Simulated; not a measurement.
## Al3AsN2 (ordering on zincblende) by several functionals

All numbers come from a PAW code. The cell comes from a prototype generator: it can be a known phase or a hypothetical one. No magnetic order is allowed.

An ordered 6-atom cell of Al3AsN2 on the zincblende lattice (Imm2), relaxed with r2SCAN. It is orthorhombic, Imm2 (No. 44); conventional cell a = 3.357 Å, b = 10.225 Å, c = 4.732 Å, 13.54 Å³ an atom. Around N lie 4 Al at 1.91–1.96 Å; around Al lie 3 N at 1.91–1.96 Å and 1 As at 2.40 Å; around As lie 4 Al at 2.36–2.40 Å; around Al lie 2 N at 1.94 Å and 2 As at 2.36 Å.

```cif
data_structure
_symmetry_space_group_name_H-M 'P 1'
_symmetry_Int_Tables_number 1
_cell_length_a 5.8782
_cell_length_b 5.8782
_cell_length_c 5.8782
_cell_angle_alpha 146.812
_cell_angle_beta 59.141
_cell_angle_gamma 132.535
_cell_volume 81.22
loop_
_atom_site_label
_atom_site_type_symbol
_atom_site_fract_x
_atom_site_fract_y
_atom_site_fract_z
_atom_site_occupancy
N1 N 0.32386 0.99889 0.32497 1
Al1 Al 0.51442 0.70944 0.80499 1
N2 N 0.67392 0.99889 0.67503 1
Al2 Al 0.90445 0.70944 0.19501 1
As1 As 0.99190 0.99190 0.00000 1
Al3 Al 0.34145 0.84145 0.50000 1
```

Relaxed lattice by functional, symmetry kept:

| functional | k mesh | a (Å) | b (Å) | c (Å) | volume (Å³/atom) |
| --- | --- | --- | --- | --- | --- |
| PBE | 8×8×8 | 3.266 | 10.390 | 4.842 | 13.69 |
| r2SCAN | 8×8×8 | 3.357 | 10.225 | 4.732 | 13.54 |

Band edges at fixed r2SCAN geometry:
```
  level    k mesh             gap (eV)      kind                            edges  least direct gap (eV)       rough cost
    PBE  10×10×10  none (overlap 0.38)         –                                –                      –  60 core-seconds
PBE+SOC  10×10×10  none (overlap 0.38)         –                                –                      –   4 core-minutes
 r2SCAN  10×10×10  none (overlap 0.21)         –                                –                      –  90 core-seconds
  HSE06     6×6×6                 0.01  indirect  (1/3, -1/2, -1/2) → X–F₀ (0.20)                   0.22  13 core-minutes
```
All runs use a smearing of 0.02 eV.
Wave cutoffs: 420 eV, 500 eV (r2SCAN).
Points off the special ones are mesh points or PBE's searched band edges, reused at the other levels.
Costs come from shared machines and give only the order; PBE's includes the band path. The runs had 4 threads of Arm Neoverse V1 (shared host).

HSE06 gives an indirect gap of 0.01 eV, from k = (1/3, -1/2, -1/2) to X–F₀ (0.20 of the way from X); the least direct gap is 0.22 eV at Γ–X (0.67 of the way from Γ). (This is within a few times the smearing of 0.02 eV, so the filling near the edges can be smeared.) With PBE+SOC the bands overlap by 0.38 eV (counted from 1, band 34 peaks at G₀–X (0.40 of the way from G₀) and band 35 bottoms out at X–F₀ (0.20 of the way from X)): no gap.

The levels disagree on the kind of gap: indirect with HSE06; no gap with PBE, PBE+SOC, r2SCAN.

Only the levels marked +SOC include spin-orbit coupling.

Overlapping bands make a metal at that level, for which these meshes are coarse; small forces, stresses and energy differences are uncertain. A small overlap in a semilocal functional can be an artefact that a hybrid or GW lifts.

Coordinates of k points refer to the reciprocal vectors of the primitive cell of the runs.
